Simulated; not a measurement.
A trial cell of AlCl₅, before relaxation:

```cif
data_structure
_symmetry_space_group_name_H-M 'F-43m'
_symmetry_Int_Tables_number 216
_cell_length_a 8.5111
_cell_length_b 8.5111
_cell_length_c 8.5111
_cell_angle_alpha 90.000
_cell_angle_beta 90.000
_cell_angle_gamma 90.000
_cell_volume 616.53
loop_
_atom_site_label
_atom_site_type_symbol
_atom_site_symmetry_multiplicity
_atom_site_Wyckoff_symbol
_atom_site_fract_x
_atom_site_fract_y
_atom_site_fract_z
_atom_site_occupancy
Al1 Al 4 a 0.00000 0.00000 0.00000 1
Cl1 Cl 16 e 0.62500 0.12500 0.87500 1
Cl2 Cl 4 d 0.25000 0.25000 0.75000 1
```

Level of theory: DFT PBE, scalar-relativistic, plane waves, PAW. Cutoff 420 eV, Gaussian smearing, Γ-centred meshes. Cell and atoms relax on a converged mesh. In metals the finer mesh still leaves noise of several meV/atom or more. The steps can't lower the symmetry of their start. No spin polarisation.

A guess keeps its type if space group and coordination stay and the shape of the cell changes little (axis ratios within about 15 %, angles within 6°); the volume may change.

Q: Does this structure survive the relaxation?

A: It keeps its type. The symmetry stays F-43m (No. 216). The volume per atom shrinks by 9.7 %, from 25.7 to 23.2 Å³. The shortest distance goes from 3.01 Å (Cl–Cl) to 2.89 Å (Cl–Cl). Counting neighbours within 15 % of an atom's shortest distance, the start has Al 16, Cl 6/16 and the end Al 16, Cl 6/16.

The last run used an 8×8×8 mesh for its 6-atom cell and Gaussian smearing of 0.10 eV. The cell is a metal run without spin; a magnetic state may lie lower. A structure relaxed within its symmetry needn't be a true minimum. Another cell of AlCl5 relaxed alike, in P-62m, lies 1.08 eV/atom lower, so this cell isn't the stable form at this level.

In counts of neighbours, a slash parts the counts of unlike sites.

Wall-clock times with 6 atoms in the input, where recorded: PBE single point, 2.7 s; PBE cell relaxation (3 runs), 19 s to 2.5 min each. They ran on one thread of Intel Xeon Platinum 8259CL (Skylake/Cascade Lake). Launch command: `dft run input.yaml --threads 1 --pin off --max-ram 2560MiB --backend cpu --events-out ev --progress --plain --runs-dir out`. This isn't a like-for-like benchmark. The hosts were shared, and the program was a development build.
